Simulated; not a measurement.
TiSe:

```
Ti Se
1.0
     0.00000    3.10300    3.10300
     3.10300    0.00000    3.10300
     3.10300    3.10300    0.00000
Ti Se
1 1
Direct
  0.00000 0.00000 0.00000
  0.25000 0.25000 0.25000
```

The cell comes from a database or a generator and needn't be the stable form of this composition.

| Item | Value |
| --- | --- |
| Program | unnamed code |
| Task | relaxation of cell and atoms |
| Functional | HSE06 |
| Potentials or basis | built-in PAW |
| Cutoff | 420 eV (not typed: the program's choice for these potentials) |
| k mesh | 4 × 4 × 4 |
| Occupations | fermi-dirac, width 0.05 eV |
| Spin | no spin polarisation |

At the start: volume 29.88 Å³/atom.

**Question.** How do energy, volume and symmetry change on relaxing?

**Answer.** It ends after 6 steps and the volume is 23.17 Å³/atom (-22.4 %); space group F-43m (No. 216, to 0.05 Å).

The path:
| step | energy change (eV) | largest force (eV/Å) | volume (Å³) |
| --- | --- | --- | --- |
| 1 | 0.0000 | 0.0000 | 59.76 |
| 2 | -0.5038 | 0.0000 | 51.44 |
| 3 | -0.5883 | 0.0000 | 43.93 |
| 4 | -0.6227 | 0.0000 | 46.59 |
| 5 | -0.6231 | 0.0000 | 46.35 |
| 6 | -0.6210 | 0.0000 | 46.35 |

Final structure:
```
Ti Se
1.0
     0.00000    2.85105    2.85105
     2.85105    0.00000    2.85105
     2.85105    2.85105    0.00000
Ti Se
1 1
Cartesian
  0.0000 0.0000 0.0000
  1.4255 1.4255 1.4255
```

Caveat: the k mesh is coarse (spacing up to 0.44 Å⁻¹), so the values aren't converged, least of all with exact exchange; the volume moved by over 15 %; the plane-wave basis is chosen anew once the cell has moved, so the energies of steps on either side of that aren't comparable; the PAW data sets come from PBE, with cores solved anew for the run's functional, which leaves a small shift of forces and pressure.

The HSE06 cell relaxation behind this (2 atoms in its input) took 66 s of wall time on 2 threads of Arm Neoverse V1, with a peak memory of 0.87 GiB. Launch command: `dft run input.yaml --threads 2 --pin off --max-ram 5632MiB --backend cpu --events-out ev --progress --plain --runs-dir out`. The host was shared with other jobs. The program was a development build.
